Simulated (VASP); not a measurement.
**Sn: single point with r2SCAN**

Crystal: Sn.

```
Sn
1.0
     4.01667    0.00000    0.00000
    -2.00834    3.47854    0.00000
     0.00000    0.00000   10.93972
Sn
4
Direct
  0.00000 0.00000 0.25000
  0.00000 0.00000 0.75000
  0.33333 0.66667 0.75000
  0.66667 0.33333 0.25000
```

The cell was built by a generator and needn't be a form met in nature.

```json
{"Program": "VASP 6.6.1", "Task": "single point", "Functional": "r2SCAN", "Potentials or basis": "VASP PAW PBE potentials, release 64 (Sn_d)", "Cutoff": "520 eV", "k mesh": "6 × 6 × 2", "Occupations": "gaussian, width 0.1 eV", "Spin": "no spin polarisation", "Dipole correction": "no", "Further INCAR settings": "ALGO = Normal; EDIFF = 1e-06; NBANDS = 36"}
```

```yaml
Pressure: 32.6 GPa
Band_gap_on_the_k_mesh: none (metal or under the smearing width)
```

Stress tensor (GPa, compression positive):
```
49.17  0.00  0.00
 0.00 49.17  0.00
 0.00  0.00 -0.65
```

Levels at points of the mesh, in eV from the Fermi level:
```csv
k point,band 26,band 27,band 28,band 29,band 30,band 31
"(0.00, 0.00, 0.00)",-0.45,-0.43,-0.43,2.22,2.83,2.89
"(0.50, 0.00, 0.00)",-3.03,-1.42,-1.13,0.83,1.14,1.84
"(0.00, 0.00, 0.50)",-0.44,-0.44,-0.44,2.86,2.86,3.43
"(0.50, 0.00, 0.50)",-3.04,-1.26,-1.26,0.89,0.89,1.90
```

Run time: 5 min on 1 thread of Intel(R) Xeon(R) Platinum 8259CL CPU @ 2.50GHz (Skylake/Cascade Lake) (shared host), peak memory 0.3 GiB.

Caveat: the pressure on the cell as given is tens of GPa; the PAW data sets were made with another functional, which shifts forces and pressure a little.
